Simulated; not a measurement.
All numbers below come from an electronic-structure code, DFT PBE, scalar-relativistic, plane waves, PAW. Each cell gets a short relaxation within its symmetry: 420 eV, a coarse mesh through Γ, smearing of 0.2 eV, at most 16 steps to 0.08 eV/Å and 0.8 GPa. No spin polarisation. Energies are free energies per atom, good to about 0.1 eV/atom between metallic cells, end volumes are rough, and groups of ends are read at 0.1 Å.

Two unrelaxed guesses for ZrC:

Cell 1.

```yaml
crystal:
  lattice:
    - [-2.00667, 2.00667, 2.10783]
    - [2.00667, -2.00667, 2.10783]
    - [2.00667, 2.00667, -2.10783]
  atoms:
    - { symbol: Zr, position: [0.00000, 0.00000, 0.00000] }
    - { symbol: C, position: [0.50000, 0.50000, 0.00000] }
```

Cell 2.

```yaml
crystal:
  lattice:
    - [3.16158, 0.00000, 0.00000]
    - [0.00000, 3.16158, 0.00000]
    - [0.00000, 0.00000, 5.73583]
  atoms:
    - { symbol: Zr, position: [0.00000, 0.50000, 0.85158] }
    - { symbol: Zr, position: [0.50000, 0.00000, 0.14842] }
    - { symbol: C, position: [0.00000, 0.50000, 0.37143] }
    - { symbol: C, position: [0.50000, 0.00000, 0.62857] }
```

Question: Which is lower as given, and which after relaxing?

Answer: As given, cell 1 is lower by 1.38 eV/atom. Relaxed, both fall into the same structure. Cell 1 goes from I4/mmm at 17.0 Å³/atom to Fm-3m at 13.1 Å³/atom and gains 0.99 eV/atom. Cell 2 goes from P4/nmm at 14.3 Å³/atom to Fm-3m at 13.0 Å³/atom and gains 2.37 eV/atom. The closest pair in cell 1 goes from Zr–C at 2.11 Å to Zr–C at 2.35 Å. The closest pair in cell 2 goes from Zr–C at 2.58 Å to Zr–C at 2.35 Å. At the end, in cell 1: Zr is surrounded by 6 C at 2.35 Å; around C lie 6 Zr at 2.35 Å.

Of two of the runs behind this (PBE cell relaxation; inputs of 2 to 4 atoms), the shorter needed 9.2 s of wall time and the longer 21 s, on one thread of Arm Neoverse V1. Launch command: `dft run input.yaml --threads 1 --pin off --max-ram 2560MiB --backend cpu --events-out ev --progress --plain --runs-dir out`. The hosts were shared with other jobs. The program was a development build.
